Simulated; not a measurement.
An input:

```yaml
crystal:
  lattice:
    - [0.0, 2.7848743761, 2.7848743761]
    - [2.7848743761, 0.0, 2.7848743761]
    - [2.7848743761, 2.7848743761, 0.0]
  atoms:
    - { symbol: Mo, position: [0.125, 0.125, 0.125] }
    - { symbol: Mo, position: [0.875, 0.875, 0.875] }
hamiltonian:
  xc: lda
  pseudopotentials:
    kind: paw_fr
    paw:
      Mo: "pseudopotentials/Mo.paw"
basis:
  ecutwfc: 420
  fft_grid_basis: typed
kpoints:
  mp_grid: { grid: [10, 10, 10], shift: [0, 0, 0] }
magnetization:
  noncollinear: true
  spin_orbit: true
scf:
  occupations: { method: fermi_dirac, width: 0.1 }
output:
  write_density: true
  write_potential: true
  elf: true
  volumetric_format: npy
```

Terminal output

```
Warning: the record states the generating functional pbe (its physics header spells it `PBE`), which answers neither for hamiltonian.xc's functional nor for the lda family's — results may be inconsistent (PPs are generated against a specific XC)
Engine: dft, x86_64-unknown-linux-gnu
Pseudopotentials: kind: paw_fr
Pseudopotential: Mo, paw_fr, valence charge 14, recommended cutoff 420 eV (normal) 
Functional definition: SPW92
  exchange = slater_x
  correlation = pw_c
non-collinear run that drives no moment, with spin-orbit: no starting moment large enough to seed its density (crystal.atoms[].spin), no starting occupations that ask for one, no magnetisation constraint and no magnetic field, so the semilocal B_xc is pinned to zero
Crystal: 2 atoms, lattice volume = 43.196 Å³
Basis set: ecut = 420 eV, 869 PW (Γ)
Bands: 36, of which v1, the nominal top of the filled ones, is band 28 counted from 1 (27 counted from 0)
Symmetry: 48 space group operations + 48 with time reversal
Magnetic group: BNS 227.129 (UNI 1631), of the structure as read, at distance tolerance 3.5e-5 Å
k-points: 47 of 1000
Projection manifold: j_resolved (fully-relativistic pseudo-atomic orbitals)
Non-local potential: Mo, projectors of the file, l = 0: 3, l = 1: 4, l = 2: 4, l = 3: 2
PAW form: soft (Blöchl's): semilocal exchange-correlation on the pseudo side does not see the compensation charge
PAW frozen core: Mo, regenerated for the run's functional, and the local potential with it (the file was generated under x = pbe(κ = 0.804, μ = 0.2195149727645171), c = pbe(β = 0.06672455060314922))
PAW one-centre angular grid: Mo, 590 points (default); XC on 64 Gauss nodes
Initial density: superposition of atomic densities (chi_scale 0.1, normalization cell)
Initial wavefunctions: pseudopotential atomic-orbital guess
Functional: x = slater, c = lda
SCF iter   1: F=—  HF=-9683.571156 eV  |F-HF|=—  |Δ(HF+E_count)|=         —  Δρ=5.67e-2  dr2=8.51e-1  dr2_m=0.00e0 (ungated)  ethr=3.10e-3  |M|=0.00e0 ∫|m|=0.00e0 μB  |m|>n=0.0e0 m-floor=0.0e0 τ_xc=0.0e0  β_m=0.30  ⟨swp⟩=6.1  Hψ=3887  notcnv=0
spin=Noncollinear: Kerker preconditioning applied to the charge; magnetization (m_x, m_y, m_z) channels mix plain (no charge-response kernel on spin).
SCF iter   2: F=—  HF=-9683.412131 eV  |F-HF|=—  |Δ(HF+E_count)|=   1.59e-1  Δρ=4.09e-2  dr2=4.13e-1  dr2_m=0.00e0 (ungated)  ethr=3.04e-3  |M|=0.00e0 ∫|m|=0.00e0 μB  |m|>n=0.0e0 m-floor=0.0e0 τ_xc=0.0e0  β_m=0.65  ⟨swp⟩=2.0  Hψ=1160  notcnv=0
SCF iter   3: F=—  HF=-9683.279931 eV  |F-HF|=—  |Δ(HF+E_count)|=   1.32e-1  Δρ=5.23e-3  dr2=9.84e-3  dr2_m=0.00e0 (ungated)  ethr=1.47e-3  |M|=0.00e0 ∫|m|=0.00e0 μB  |m|>n=0.0e0 m-floor=0.0e0 τ_xc=0.0e0  β_m=0.82  ⟨swp⟩=3.0  Hψ=1689  notcnv=0
SCF iter   4: F=—  HF=-9683.277862 eV  |F-HF|=—  |Δ(HF+E_count)|=   2.07e-3  Δρ=1.05e-3  dr2=4.48e-4  dr2_m=0.00e0 (ungated)  ethr=3.51e-5  |M|=0.00e0 ∫|m|=0.00e0 μB  |m|>n=0.0e0 m-floor=0.0e0 τ_xc=0.0e0  β_m=0.91  ⟨swp⟩=2.3  Hψ=1280  notcnv=0
SCF iter   5: F=—  HF=-9683.277796 eV  |F-HF|=—  |Δ(HF+E_count)|=   6.57e-5  Δρ=2.88e-4  dr2=4.73e-5  dr2_m=0.00e0 (ungated)  ethr=1.60e-6  |M|=0.00e0 ∫|m|=0.00e0 μB  |m|>n=0.0e0 m-floor=0.0e0 τ_xc=0.0e0  β_m=0.96  ⟨swp⟩=3.0  Hψ=1556  notcnv=0
SCF iter   6: F=—  HF=-9683.277793 eV  |F-HF|=—  |Δ(HF+E_count)|=   3.05e-6  Δρ=5.02e-5  dr2=1.05e-6  dr2_m=0.00e0 (ungated)  ethr=1.69e-7  |M|=0.00e0 ∫|m|=0.00e0 μB  |m|>n=0.0e0 m-floor=0.0e0 τ_xc=0.0e0  β_m=0.98  ⟨swp⟩=2.0  Hψ=1040  notcnv=0
SCF iter   7: F=-9683.277793 eV  HF=-9683.277793 eV  |F-HF|=4.37e-9  |Δ(HF+E_count)|=   3.35e-7  Δρ=7.02e-6  dr2=1.38e-8  dr2_m=0.00e0 (ungated)  ethr=3.57e-10  |M|=0.00e0 ∫|m|=0.00e0 μB  |m|>n=0.0e0 m-floor=0.0e0 τ_xc=0.0e0  ⟨swp⟩=3.9  Hψ=2483  notcnv=0
SCF 1 converged in 7 iterations: F = -9683.277793 eV  dr2 = 1.38e-8
SCF converged after 7 iterations
Magnetization: |M| = 0.0000 μB,  M = (+0.0000, +0.0000, +0.0000) μB
Absolute magnetization: 0.0000 μB (∫|m|)
  site 0: m = (+0.0000, +0.0000, +0.0000) μB, |m| = 0.0000 μB  (R = 0.99 Å)
  site 1: m = (+0.0000, +0.0000, +0.0000) μB, |m| = 0.0000 μB  (R = 0.99 Å)
Free energy (F): -9683.277793 eV
Harris-Foulkes:  -9683.277793 eV  (|F-HF|=4.37e-9)
Internal energy: -9683.195211 eV  (E = F + TS)
E sigma→0 (E₀):  -9683.236502 eV
Entropy (-TS):   -0.082583 eV (-41.291 meV/atom)
Fermi energy:    13.471271 eV
--- Per-component energies (eV) ---
  E_band       = -296.462370
  E_kinetic    = 887.607700
  E_local      = -2466.238599  (includes V_loc(G=0)·N_el)
  E_nonlocal   = 304.985914
  E_hartree    = 865.406409
  E_xc         = -362.123138
  E_vxc        = -453.818551  (∫ρ·V_xc dr)
  E_paw        = -6184.158240  (= ΣΔE_a)
  E_vpaw       = -299.807620  (= ΣTr[D̂ρ^β])
  E_aug_tail   = 0.000065  (compensation charges beyond the density's cutoff)
  E_ewald      = -2729.624830
  E_core_change = 0.949508  (= ΣΔE_core)
  E_smearing   = -0.082583  (= −TS)
  E_closure    = 0.000000  (closes the sum)
  Σ components = -9683.277793   (vs F -9683.277793, Δ=0.00e0)
--- Band table (eV; the first three rows and the last of 47) ---
  k-point 0: bands = ["-46.9034", "-46.9034", "-46.0585", "-46.0585", "-23.0604", "-23.0604", "-21.8788", "-21.8788", "-20.6379", "-20.6379", "-20.6379", "-20.6379", "-19.2853", "-19.2853", "-19.2853", "-19.2853", "8.4726", "8.4726", "11.0019", "11.0019", "11.0019", "11.0019", "12.0629", "12.0629", "12.0693", "12.0693", "12.0693", "12.0693", "14.7906", "14.7906", "14.8651", "14.8651", "14.8651", "14.8651", "18.1656", "18.1656"]
  k-point 1: bands = ["-46.8886", "-46.8886", "-46.0746", "-46.0746", "-23.0495", "-23.0495", "-21.9320", "-21.9320", "-20.6554", "-20.6554", "-20.5740", "-20.5740", "-19.3048", "-19.3048", "-19.2659", "-19.2659", "8.6617", "8.6617", "10.9165", "10.9165", "10.9197", "10.9197", "12.0519", "12.0519", "12.2286", "12.2286", "12.2307", "12.2307", "14.5814", "14.5814", "14.7784", "14.7784", "14.8292", "14.8292", "18.1415", "18.1415"]
  k-point 2: bands = ["-46.8467", "-46.8467", "-46.1198", "-46.1198", "-23.0181", "-23.0181", "-22.0592", "-22.0592", "-20.6989", "-20.6989", "-20.4154", "-20.4154", "-19.3619", "-19.3619", "-19.2174", "-19.2174", "9.1858", "9.1858", "10.8211", "10.8211", "10.8306", "10.8306", "12.0400", "12.0400", "12.4477", "12.4477", "12.4529", "12.4529", "13.9756", "13.9756", "14.7796", "14.7796", "14.8427", "14.8427", "18.0538", "18.0538"]
  k-point 46: bands = ["-46.4900", "-46.4900", "-46.4898", "-46.4898", "-22.7746", "-22.7746", "-22.5899", "-22.5899", "-20.6953", "-20.6953", "-19.9986", "-19.9986", "-19.5921", "-19.5921", "-19.0756", "-19.0756", "10.0195", "10.0195", "10.0563", "10.0563", "12.2213", "12.2213", "12.2632", "12.2632", "13.4327", "13.4327", "13.4898", "13.4898", "13.7081", "13.7081", "13.7839", "13.7839", "18.0545", "18.0545", "18.0783", "18.0783"]
```

Launched by

```sh
dft run input.yaml --threads 2 --pin off --max-ram 5120MiB --backend cpu --events-out ev --progress --plain --runs-dir out
```

On 2 threads of Intel(R) Xeon(R) Platinum 8488C (Sapphire Rapids) (shared host) this took about 6.9 s of wall time and 12 s of CPU time.
